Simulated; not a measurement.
# ZnSO4: a trial structure relaxed, part 3 of 3

The task: take a trial cell of ZnSO4 to zero force and stress.

DFT PBE, scalar-relativistic, plane waves, PAW.

## 6. Relaxation on the finer mesh

The end of the coarse run is made exact in the group found at a tolerance of 0.06 Å and reduced to its primitive cell.

File input.yaml:

```yaml
crystal:
  lattice:
    - [0.0, 3.5236684346, 3.5236684346]
    - [3.5236684346, 0.0, 3.5236684346]
    - [3.5236684346, 3.5236684346, 0.0]
  atoms:
    - { symbol: Zn, position: [0.5, 0.5, 0.5] }
    - { symbol: S, position: [0.0, 0.0, 0.0] }
    - { symbol: O, position: [0.87764965, 0.87764965, 0.3670510499] }
    - { symbol: O, position: [0.87764965, 0.3670510499, 0.87764965] }
    - { symbol: O, position: [0.3670510499, 0.87764965, 0.87764965] }
    - { symbol: O, position: [0.87764965, 0.87764965, 0.87764965] }
basis:
  ecutwfc: 420
kpoints:
  mp_grid: { grid: [10, 10, 10] }
hamiltonian:
  xc: pbe
scf:
  occupations: { method: gaussian, width: 0.1 }
output:
  forces: true
  stress: true
  eigenvalues: true
  write_density: true
  write_potential: true
  elf: true
  volumetric_format: npy
relax:
  adjacent_minimum: "off"
  f_tol: 0.01
  max_steps: 80
  cell: { stress_tol: 0.05 }
```

Started as:

```bash
dft run input.yaml --threads 1 --pin off --max-ram 2560MiB --backend cpu --events-out ev --progress --plain --runs-dir out
```

Log:

```text
Warning: RAYON_NUM_THREADS=1 ignored (pool sized by the plan → 1); use --threads N
Engine: dft, aarch64-unknown-linux-gnu
Pseudopotentials: kind: paw
Pseudopotential: Zn, paw, valence charge 12, recommended cutoff 420 eV (normal), Zn.paw
Pseudopotential: S, paw, valence charge 6, recommended cutoff 420 eV (normal), S.paw
Pseudopotential: O, paw, valence charge 6, recommended cutoff 420 eV (normal), O.paw
Functional definition: PBE
  parameter kappa = 0.804
  parameter beta = 0.06672455060314922
  exchange = pbe_x(kappa = kappa, mu = beta*pi^2/3)
  correlation = pbe_c(beta = beta)
Crystal: 6 atoms, lattice volume = 87.501 Å³
Basis set: ecut = 420 eV, 1687 PW (Γ), exchange–correlation on 72×72×72 points (8 copies of the dense FFT grid, shifted against one another)
Bands: 27, of which v1, the nominal top of the filled ones, is band 21 counted from 1 (20 counted from 0)
Symmetry: 24 space group operations
Space group: F-43m (ITA 216), of the structure as read, at distance tolerance 4.4e-5 Å
k-points: 47 of 1000 (time reversal used)
Non-local potential: Zn, projectors of the file, l = 0: 2, l = 1: 2, l = 2: 3, l = 3: 1
Non-local potential: S, projectors of the file, l = 0: 2, l = 1: 2, l = 2: 2
Non-local potential: O, projectors of the file, l = 0: 2, l = 1: 2, l = 2: 1
PAW form: soft (Blöchl's): semilocal exchange-correlation on the pseudo side does not see the compensation charge
PAW one-centre angular grid: Zn, 590 points (default); XC on 64 Gauss nodes
PAW one-centre angular grid: S, 110 points (default); XC on 64 Gauss nodes
PAW one-centre angular grid: O, 110 points (default); XC on 64 Gauss nodes
Initial density: superposition of atomic densities (neutral atoms: chi_scale 0, normalization atom), corrected by the library's trained network
Initial wavefunctions: pseudopotential atomic-orbital guess
Functional: x = pbe(κ = 0.804, μ = 0.2195149727645171), c = pbe(β = 0.06672455060314922)
SCF iter   1: F=—  HF=-6484.728458 eV  |F-HF|=—  |Δ(HF+E_count)|=         —  Δρ=9.58e-3  dr2=1.10e-1  ethr=1.77e-3  ⟨swp⟩=5.4  Hψ=6482  notcnv=0  defer=45
preconditioner: auto → LDOS  [metal: Δε(μ)=0.069 eV  Ē_g=13.645 eV  σ=0.100 eV  W_gap=0.34  n_scr=14 (ndim 8)  ℏωp=25.7 eV  f_vac=0.134  D(μ)=2.44/eV (n_scr^D=14)  β→1.0]
SCF iter   2: F=—  HF=-6484.709545 eV  |F-HF|=—  |Δ(HF+E_count)|=   1.89e-2  Δρ=5.64e-3  dr2=3.13e-2  ethr=2.63e-4  ⟨swp⟩=2.9  Hψ=2785  notcnv=0  defer=76
SCF iter   3: F=—  HF=-6484.705239 eV  |F-HF|=—  |Δ(HF+E_count)|=   4.31e-3  Δρ=1.46e-3  dr2=2.57e-3  ethr=7.45e-5  ⟨swp⟩=2.0  Hψ=2061  notcnv=0  defer=76
SCF iter   4: F=—  HF=-6484.704390 eV  |F-HF|=—  |Δ(HF+E_count)|=   8.49e-4  Δρ=4.24e-4  dr2=1.10e-4  ethr=6.11e-6  ⟨swp⟩=2.0  Hψ=2009  notcnv=0  defer=47
SCF iter   5: F=—  HF=-6484.704391 eV  |F-HF|=—  |Δ(HF+E_count)|=   1.05e-6  Δρ=8.45e-5  dr2=5.01e-6  ethr=2.61e-7  ⟨swp⟩=2.7  Hψ=1924  notcnv=0  defer=47
SCF iter   6: F=—  HF=-6484.704384 eV  |F-HF|=—  |Δ(HF+E_count)|=   6.97e-6  Δρ=2.24e-5  dr2=3.95e-7  ethr=1.19e-8  ⟨swp⟩=2.9  Hψ=2219  notcnv=0  defer=47
SCF iter   7: F=-6484.704384 eV  HF=-6484.704384 eV  |F-HF|=6.22e-8  |Δ(HF+E_count)|=   7.85e-8  Δρ=8.35e-6  dr2=9.23e-8  ethr=2.38e-10  ⟨swp⟩=13.2  Hψ=9507  notcnv=0
SCF 1 converged in 7 iterations: F = -6484.704384 eV  dr2 = 9.23e-8
relax step   1: F+E_penalty+E_count = -6484.70438404 eV  Δ(F+E_penalty+E_count) = +0.000e0 eV  max|allowed force component| = 6.716e-3 eV/Å  Δτ_max = 0.0000 Å  P = +0.182 GPa  Ω = 87.501 Å³  (7 SCF iters, dr2 threshold 1.00e-7 eV, accepted)
Crystal: 6 atoms, lattice volume = 87.833 Å³
Basis set: ecut = 420 eV, 1759 PW (Γ), exchange–correlation on 72×72×72 points (8 copies of the dense FFT grid, shifted against one another)
Initial density: handed on by an earlier stage of this run
Initial wavefunctions: those handed on with the density
iter 1 solved again at ethr=3.60e-7 eV; its pass at ethr=3.10e-3 eV (dr2=1.51e-4 eV) is discarded
SCF iter   1: F=—  HF=-6484.703310 eV  |F-HF|=—  |Δ(HF+E_count)|=         —  Δρ=5.14e-4  dr2=1.32e-4  ethr=3.60e-7  ⟨swp⟩=2.0  Hψ=6815  notcnv=0
preconditioner: auto → LDOS  [metal: Δε(μ)=0.024 eV  Ē_g=13.585 eV  σ=0.100 eV  W_gap=0.14  n_scr=14 (ndim 8)  ℏωp=25.7 eV  f_vac=0.141  D(μ)=3.70/eV (n_scr^D=26)  β→1.0]
SCF iter   2: F=—  HF=-6484.703313 eV  |F-HF|=—  |Δ(HF+E_count)|=   3.44e-6  Δρ=3.57e-4  dr2=8.58e-5  ethr=3.13e-7  ⟨swp⟩=2.0  Hψ=2070  notcnv=0
SCF iter   3: F=—  HF=-6484.703273 eV  |F-HF|=—  |Δ(HF+E_count)|=   4.04e-5  Δρ=1.00e-4  dr2=4.97e-6  ethr=2.04e-7  ⟨swp⟩=2.0  Hψ=1815  notcnv=0
SCF iter   4: F=—  HF=-6484.703272 eV  |F-HF|=—  |Δ(HF+E_count)|=   1.08e-6  Δρ=2.70e-5  dr2=7.56e-7  ethr=1.18e-8  ⟨swp⟩=2.1  Hψ=1756  notcnv=0
SCF iter   5: F=-6484.703272 eV  HF=-6484.703272 eV  |F-HF|=2.13e-8  |Δ(HF+E_count)|=   3.75e-8  Δρ=7.42e-6  dr2=5.31e-8  ethr=1.97e-10  ⟨swp⟩=7.2  Hψ=9073  notcnv=0
SCF 2 converged in 5 iterations: F = -6484.703272 eV  dr2 = 5.31e-8
relax step   2: F+E_penalty+E_count = -6484.70327192 eV  Δ(F+E_penalty+E_count) = +1.112e-3 eV  max|allowed force component| = 1.514e-2 eV/Å  Δτ_max = 0.0017 Å  P = +0.015 GPa  Ω = 87.833 Å³  energy of the carried Pulay correction = -1.186e-3 eV  (5 SCF iters, dr2 threshold 8.29e-8 eV, accepted)
Crystal: 6 atoms, lattice volume = 87.733 Å³
iter 1 solved again at ethr=3.11e-8 eV; its pass at ethr=3.10e-3 eV (dr2=1.31e-5 eV) is discarded
SCF iter   1: F=—  HF=-6484.703678 eV  |F-HF|=—  |Δ(HF+E_count)|=         —  Δρ=1.83e-4  dr2=1.38e-5  ethr=3.11e-8  ⟨swp⟩=2.0  Hψ=6589  notcnv=0
preconditioner: auto → LDOS  [metal: Δε(μ)=0.025 eV  Ē_g=13.592 eV  σ=0.100 eV  W_gap=0.14  n_scr=14 (ndim 8)  ℏωp=25.7 eV  f_vac=0.140  D(μ)=3.69/eV (n_scr^D=26)  β→1.0]
SCF iter   2: F=—  HF=-6484.703672 eV  |F-HF|=—  |Δ(HF+E_count)|=   6.18e-6  Δρ=1.14e-4  dr2=9.42e-6  ethr=3.11e-8  ⟨swp⟩=2.0  Hψ=2070  notcnv=0
SCF iter   3: F=—  HF=-6484.703668 eV  |F-HF|=—  |Δ(HF+E_count)|=   3.52e-6  Δρ=2.95e-5  dr2=4.53e-7  ethr=2.24e-8  ⟨swp⟩=2.0  Hψ=1805  notcnv=0
SCF iter   4: F=—  HF=-6484.703668 eV  |F-HF|=—  |Δ(HF+E_count)|=   2.85e-7  Δρ=7.69e-6  dr2=4.40e-8  ethr=1.08e-9  ⟨swp⟩=2.3  Hψ=1866  notcnv=0
SCF iter   5: F=-6484.703668 eV  HF=-6484.703668 eV  |F-HF|=1.35e-9  |Δ(HF+E_count)|=   2.40e-9  Δρ=2.31e-6  dr2=4.66e-9  ethr=3.41e-11  ⟨swp⟩=7.9  Hψ=7703  notcnv=0
SCF 3 converged in 5 iterations: F = -6484.703668 eV  dr2 = 4.66e-9
relax step   3: F+E_penalty+E_count = -6484.70366773 eV  Δ(F+E_penalty+E_count) = -3.958e-4 eV  max|allowed force component| = 4.838e-3 eV/Å  Δτ_max = 0.0007 Å  P = +0.027 GPa  Ω = 87.733 Å³  energy of the carried Pulay correction = -8.290e-4 eV  (5 SCF iters, dr2 threshold 1.43e-8 eV, accepted)
Initial wavefunctions: pseudopotential atomic-orbital guess (no wavefunctions were taken with the density)
iter 1 solved again at ethr=2.74e-7 eV; its pass at ethr=3.10e-3 eV (dr2=1.15e-4 eV) is discarded
SCF iter   1: F=—  HF=-6484.704108 eV  |F-HF|=—  |Δ(HF+E_count)|=         —  Δρ=8.94e-5  dr2=2.17e-7  ethr=2.74e-7  ⟨swp⟩=3.3  Hψ=10077  notcnv=0
preconditioner: auto → LDOS  [metal: Δε(μ)=0.026 eV  Ē_g=13.591 eV  σ=0.100 eV  W_gap=0.15  n_scr=14 (ndim 8)  ℏωp=25.7 eV  f_vac=0.140  D(μ)=3.68/eV (n_scr^D=26)  β→1.0]
SCF iter   2: F=—  HF=-6484.704412 eV  |F-HF|=—  |Δ(HF+E_count)|=   3.04e-4  Δρ=1.14e-5  dr2=8.51e-8  ethr=5.17e-10  ⟨swp⟩=3.0  Hψ=2564  notcnv=0
SCF iter   3: F=—  HF=-6484.704412 eV  |F-HF|=—  |Δ(HF+E_count)|=   1.90e-7  Δρ=5.67e-6  dr2=1.39e-8  ethr=2.03e-10  ⟨swp⟩=2.0  Hψ=2033  notcnv=0
SCF iter   4: F=—  HF=-6484.704412 eV  |F-HF|=—  |Δ(HF+E_count)|=   1.63e-7  Δρ=1.38e-6  dr2=8.36e-10  ethr=3.32e-11  ⟨swp⟩=2.0  Hψ=1769  notcnv=0
SCF iter   5: F=—  HF=-6484.704412 eV  |F-HF|=—  |Δ(HF+E_count)|=   1.46e-8  Δρ=4.22e-7  dr2=1.07e-10  ethr=1.99e-12  ⟨swp⟩=2.0  Hψ=1935  notcnv=0
SCF iter   6: F=-6484.704412 eV  HF=-6484.704412 eV  |F-HF|=2.00e-11  |Δ(HF+E_count)|=   1.62e-9  Δρ=1.14e-7  dr2=6.51e-12  ethr=1.00e-12  ⟨swp⟩=6.0  Hψ=6083  notcnv=0
SCF 4 converged in 6 iterations: F = -6484.704412 eV  dr2 = 6.51e-12
relax step   4: F+E_penalty+E_count = -6484.70441219 eV  Δ(F+E_penalty+E_count) = -7.445e-4 eV  max|allowed force component| = 4.970e-3 eV/Å  Δτ_max = 0.0000 Å  P = +0.044 GPa  Ω = 87.733 Å³  stress off target by 4.37e-2 GPa  SCF on the basis re-selected at this cell (its energy is not comparable with the rows above)  (6 SCF iters)
basis re-selected at this cell: Δ(F+E_penalty+E_count) = -7.445e-4 eV, ΔP = +0.017 GPa vs the last step (what re-selecting the basis moved, of the pressure what is left beyond the Pulay correction that the steps carried, after the strain that the cell walked since its last selection, with what the two solves' SCF thresholds leave and, on support functions, any second-order correction that the steps lacked; it is no measure of the basis error at this ecutwfc). This SCF's stress stands 4.37e-2 GPa from its target on what of the cell is left free (relax.cell.stress_tol is 5.00e-2 GPa) and its largest allowed force component is 4.97e-3 eV/Å (relax.f_tol is 1.00e-2 eV/Å): within both
SCF converged after 6 iterations
Free energy (F): -6484.704412 eV
Harris-Foulkes:  -6484.704412 eV  (|F-HF|=2.00e-11)
Internal energy: -6484.685990 eV  (E = F + TS)
E sigma→0 (E₀):  -6484.695201 eV
Entropy (-TS):   -0.018422 eV (-3.070 meV/atom)
Fermi energy:    3.180256 eV
--- Per-component energies (eV) ---
  E_band       = -176.910145
  E_kinetic    = 948.404859
  E_local      = -3916.195902  (includes V_loc(G=0)·N_el)
  E_nonlocal   = 840.887155
  E_hartree    = 1511.342821
  E_xc         = -525.360123
  E_vxc        = -510.812155  (∫ρ·V_xc dr)
  E_paw        = -3070.184667  (= ΣΔE_a)
  E_vpaw       = -561.889009  (= ΣTr[D̂ρ^β])
  E_aug_tail   = 0.009260  (compensation charges beyond the density's cutoff)
  E_ewald      = -2273.589392
  E_smearing   = -0.018422  (= −TS)
  E_closure    = 0.000000  (closes the sum)
  Σ components = -6484.704412   (vs F -6484.704412, Δ=0.00e0)
--- Forces (eV/Å), atoms counted from 1 ---
  atom   1  Zn    -0.00000000    -0.00000000    -0.00000000
  atom   2  S      0.00000000     0.00000000     0.00000000
  atom   3  O      0.00496973     0.00496973    -0.00496973
  atom   4  O      0.00496973    -0.00496973     0.00496973
  atom   5  O     -0.00496973     0.00496973     0.00496973
  atom   6  O     -0.00496973    -0.00496973    -0.00496973
  max |Σ_I F_I| component: 4.08e-17 eV/Å
--- Stress (GPa, compression-positive) ---
        0.043707      -0.000000      -0.000000
       -0.000000       0.043707       0.000000
       -0.000000       0.000000       0.043707
  P = ⅓ Tr σ = 0.0437 GPa (0.437 kbar)
--- Band table (eV; the first three rows and the last of 47) ---
  k-point 0: bands = ["-19.8692", "-15.4448", "-15.4448", "-15.4448", "-6.3271", "-3.8236", "-3.8236", "-3.8236", "-3.7994", "-3.7994", "-2.7036", "-2.7036", "-2.7036", "0.0753", "0.0753", "1.4561", "1.4561", "1.4561", "2.3197", "3.1997", "3.1997", "3.1997", "9.1697", "9.1697", "9.1697", "11.0209", "12.2991"]
  k-point 1: bands = ["-19.8609", "-15.4711", "-15.4462", "-15.4462", "-6.2429", "-3.8210", "-3.8210", "-3.8186", "-3.7930", "-3.7930", "-2.7208", "-2.6772", "-2.6772", "0.0672", "0.0672", "1.1428", "1.4397", "1.4397", "2.5483", "3.1233", "3.1233", "3.2002", "8.9651", "9.2578", "9.2578", "11.1971", "12.1850"]
  k-point 2: bands = ["-19.8389", "-15.5397", "-15.4497", "-15.4497", "-6.0124", "-3.8119", "-3.8119", "-3.8041", "-3.7791", "-3.7791", "-2.7591", "-2.6042", "-2.6042", "0.0543", "0.0543", "0.5380", "1.3867", "1.3867", "2.9279", "2.9318", "2.9318", "3.2029", "8.5746", "9.4966", "9.4966", "11.4984", "12.1099"]
  k-point 46: bands = ["-19.7484", "-15.7776", "-15.4765", "-15.4763", "-4.6499", "-3.9047", "-3.7729", "-3.7639", "-3.7517", "-3.7217", "-3.3744", "-2.1656", "-1.9751", "-1.0852", "0.0948", "0.2975", "0.3446", "1.1900", "2.3381", "2.5329", "2.5719", "3.9652", "9.2174", "9.6506", "9.7209", "12.0514", "12.4804"]
--- Relaxed structure (3 steps of the walk, 3 accepted, 1 SCFs on fresh bases) ---
  F+E_penalty+E_count = -6484.70441219 eV   max|allowed force component| = 4.970e-3 eV/Å   (the final SCF, on the basis selected at the relaxed cell)
  cell:  # Å, volume = 87.7332 Å³
    - [8.407363854277724e-34, 3.526777419778691, 3.526777419778691]
    - [3.526777419778691, 2.9043620587504864e-33, 3.526777419778691]
    - [3.526777419778691, 3.526777419778691, 3.6431910035203474e-33]
  atoms:
    - { symbol: Zn, position: [0.5, 0.5, 0.5] }
    - { symbol: S, position: [-4.393094349020027e-17, -4.396171262164974e-17, -4.3951456244499896e-17] }
    - { symbol: O, position: [0.8777281120803738, 0.8777281120803738, 0.366815663758879] }
    - { symbol: O, position: [0.8777281120803738, 0.366815663758879, 0.8777281120803738] }
    - { symbol: O, position: [0.366815663758879, 0.8777281120803738, 0.8777281120803738] }
    - { symbol: O, position: [0.8777281120803738, 0.8777281120803738, 0.8777281120803738] }
```

Wall time 49 s (1 thread of Arm Neoverse V2, shared host); peak memory 0.39 GiB.

Relaxation path:

| step | E - E(step 1) (eV/cell) | largest force component (eV/Å) | pressure (GPa) | volume (Å³) |
| --- | --- | --- | --- | --- |
| 1 | 0.0000 | 0.0067 | 0.18 | 87.50 |
| 2 | 0.0011 | 0.0151 | 0.02 | 87.83 |
| 3 | 0.0007 | 0.0048 | 0.03 | 87.73 |
| 4 | 0.0000 | 0.0050 | 0.04 | 87.73 |

Step 1 is the start. Step 4 repeats the geometry before it on a plane-wave basis chosen anew for that cell, so its energy need not be comparable with the rows above.

Lengths and angles in the start's conventional setting:

|  | before | after | change |
| --- | --- | --- | --- |
| a (Å) | 7.047 | 7.054 | +0.1 % |
| b (Å) | 7.047 | 7.054 | +0.1 % |
| c (Å) | 7.047 | 7.054 | +0.1 % |
| volume (Å³/atom) | 14.58 | 14.62 | +0.3 % |
| shortest distance (Å) | 1.493 | 1.494 | 0.0 % |
| space group (0.01 Å) | F-43m | F-43m | same |

Forces and stress were held to the start's 24 operations: a distortion of lower symmetry was not tested.

The maps below are laid out on this run's own conventional cell (a, b, c = 7.054, 7.054, 7.054 Å).

Density in a lattice plane of the grid's cell (edges 7.05 and 7.05 Å, at 0.000 of the third edge), which holds Zn and S.

Ten even steps from '0' (0.04 e/Å³) to '9' (37.38 e/Å³):
```
000000000001310000000000
000000000000000000000000
000000000000000000000000
000000000000000000000000
000000000000000000000000
000000000000000000000000
000000000000000000000000
000000000000000000000000
310000000000000000000001
950000000000000000000005
310000000000000000000001
000000000000000000000000
000000000000000000000000
000000000000000000000000
000000000000000000000000
000000000000000000000000
000000000000000000000000
000000000000000000000000
000000000001310000000000
000000000005950000000000
```
Columns run along the first of these edges and rows up along the second, over one cell in 24 and 20 even steps from the bottom left corner. Atoms in the plane (fractional): Zn at (0.00, 0.50), Zn at (0.50, 0.00), S at (0.00, 0.00), S at (0.50, 0.50).

ELF in the same plane.

Ten even steps from ' ' (0.00) to '@' (0.65):
```
::**@@##==::..    ....      ....    ..::==##@@**
**%%@@@@%%**--..  ..............  ..--**%%@@@@%%
--++##@@@@%%==..    ..........    ..==%%@@@@##++
..::++%%%%++..                      ..++%%%%++::
  ..--==--..  ..--==::..  ..::==--..  ..--==::..
            ..++%%%%++::..::++%%%%++..          
......    ..==%%@@@@##++--++##@@@@%%==..    ....
........  ..--**%%@@@@%%**%%@@@@%%**--..  ......
    ....    ..::==##@@**::**@@##==::..    ....  
      ....    ..::++**..  ..**++::..    ....    
    ....    ..::==##@@**::**@@##==::..    ....  
........  ..--**%%@@@@%%**%%@@@@%%**--..  ......
......    ..==%%@@@@##++--++##@@@@%%==..    ....
            ..++%%%%++::..::++%%%%++..          
  ..::==--..  ..--==::..  ..--==--..  ..--==::..
..::++%%%%++..                      ..++%%%%++::
--++##@@@@%%==..    ..........    ..==%%@@@@##++
**%%@@@@%%**--..  ..............  ..--**%%@@@@%%
::**@@##==::..    ....      ....    ..::==##@@**
  ..**++::..    ....          ....    ..::++**..
```
Columns run along the first of these edges and rows up along the second, over one cell in 24 and 20 even steps from the bottom left corner. Atoms in the plane (fractional): Zn at (0.00, 0.50), Zn at (0.50, 0.00), S at (0.00, 0.00), S at (0.50, 0.50).

Both are smooth fields of the valence electrons: close to the nuclei they are not physical.

Outside the cores ELF peaks at 0.87 beside O, off the lines to its neighbours, 0.5 Å from O; 0.85 on the S–O line, 0.7 Å from S.

## 7. Summary of results

This closing draws on all 3 parts. Changes of volume or cell count from the first structure of part 1.

```
                                                              quantity                                                                      value
                                symmetry at the end (tolerance 0.05 Å)                                                space group F-43m (No. 216)
                                                     conventional cell  a = 7.054 Å, b = 7.054 Å, c = 7.054 Å, α = 90.00°, β = 90.00°, γ = 90.00°
                                                                volume                                                              14.62 Å³/atom
energy over the elements (uncorrected; H, N, O, F and Cl as molecules)                                                              -0.62 eV/atom
                                                       gap on the mesh                                                               none (metal)
```

The space group F-43m (No. 216) is kept, and the volume per atom grows by 14.4 % from the first guess. A negative formation energy is needed for stability but isn't enough; other structures and compounds were not set against it here. No finished test with a distortion of lower symmetry is shown, so the end may be a saddle point. A spin-polarised run here lost its starting moments, which speaks against magnetism, though one start doesn't rule it out. Other magnetic orders were not searched.
